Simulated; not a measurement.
Zincblende MgSe: a single-point calculation in a PAW code (Hartree-Fock). The geometry is the r2SCAN minimum.

```yaml
crystal:
  lattice:
    - [0.0, 2.9735414867, 2.9735414867]
    - [2.9735414867, 0.0, 2.9735414867]
    - [2.9735414867, 2.9735414867, 0.0]
  atoms:
    - { symbol: Mg, position: [0.0, 0.0, 0.0] }
    - { symbol: Se, position: [0.25, 0.25, 0.25] }
kpoints:
  mp_grid: { grid: [6, 6, 6] }
  band_path:
    path:
      - [0.0, 0.0, 0.0]
      - [-0.5, -0.5, 0.0]
      - [-0.375, -0.375, 0.25]
      - [-0.375, 0.0, 0.375]
      - [0.0, 0.0, 0.5]
      - [-0.5, -0.25, 0.25]
    npoints: 1
hamiltonian:
  xc: hf
scf:
  occupations: { method: fixed }
  n_extra_bands: 4
output:
  forces: true
  stress: true
  eigenvalues: true
```

The output follows, shortened, with numbered blanks.
```
Functional definition: HF
Crystal: 2 atoms, lattice volume = 52.584 Å³
[1]
Bands: 17, of which v1, the nominal top of the filled ones, is band 13 counted from 1 (12 counted from 0)
Symmetry: 24 space group operations
Space group: F-43m (ITA 216)
k-points: 16 of 216 (time reversal used)
hybrid outer 1: dexx = +2.713e-1 eV, tail = 1.31e-2 eV
hybrid outer 2: dexx = +2.693e-4 eV, tail = 8.62e-5 eV, Δε = 2.88e-2 eV
hybrid outer 3: dexx = +1.356e-6 eV, tail = 2.72e-7 eV, Δε = 2.79e-3 eV
hybrid outer 4: dexx = +6.873e-9 eV, tail = 6.63e-9 eV, Δε = 1.41e-4 eV, ΔF = 2.78e-17 eV/Å
Free energy (F): -7346.835171 eV
[2]
--- Stress (GPa, compression-positive) ---
        2.465057       0.000000       0.000000
        0.000000       2.465057       0.000000
        0.000000       0.000000       2.465057
  P = ⅓ Tr σ = 2.4651 GPa (24.651 kbar)
--- Band table (eV; the first three rows and the last of 16) ---
[3]
```

The rows of the band table are 0: (0, 0, 0) = Γ, 1: (0, 0, 1/6), 2: (0, 0, 1/3), 15: (1/6, -1/2, -1/3).

Question: Fill in the blanks. They hold the Fermi energy and the band table, cutoff and plane waves at Γ.

Answer:
```
[1]
Basis set: ecut = 420 eV, 965 PW (Γ)
[2]
Fermi energy:    1.220348 eV
[3]
  k-point 0: bands = […, -52.2078, -52.2078, -14.6557, 1.2203, 1.2203, 1.2203, 11.0229, 15.9506, 15.9506, 15.9506]
  k-point 1: bands = […, -52.2080, -52.2080, -14.4638, -0.1497, 1.0833, 1.0833, 12.1632, 15.7368, 16.2672, 16.2672]
  k-point 2: bands = […, -52.2085, -52.2085, -14.0359, -2.2021, 0.8312, 0.8312, 12.7967, 15.9133, 15.9133, 16.6097]
  k-point 15: bands = […, -52.2101, -52.2098, -13.5018, -2.2964, -0.9584, -0.5106, 12.6037, 14.7554, 17.6123, 18.1491]
```
The trailing digits, and the zero of the energies, depend on the potentials and thresholds.

With Hartree-Fock the gap is 9.80 eV and direct, at Γ. The gap is the least over the mesh and the extra points. The mean pressure is +2.5 GPa (compression positive), so Hartree-Fock would enlarge the cell's volume. (The program warns that its thresholds are loose for a hybrid's stress.)

Run as `dft run input.yaml --threads 2 --pin off --max-ram 2211MiB --backend cpu --events-out ev --progress --plain --runs-dir out`. It took 85 s on 2 threads of Intel(R) Xeon(R) Platinum 8375C CPU @ 2.90GHz (Ice Lake), on a shared host, load about 0.6 per core; peak host memory 1.5 GiB.

Note: simulated data, non-magnetic, for a generated structure that need not be the stable one.

Spin-orbit coupling is left out.

The meshes of the hybrids are coarse, so their gaps aren't converged to the digits shown.
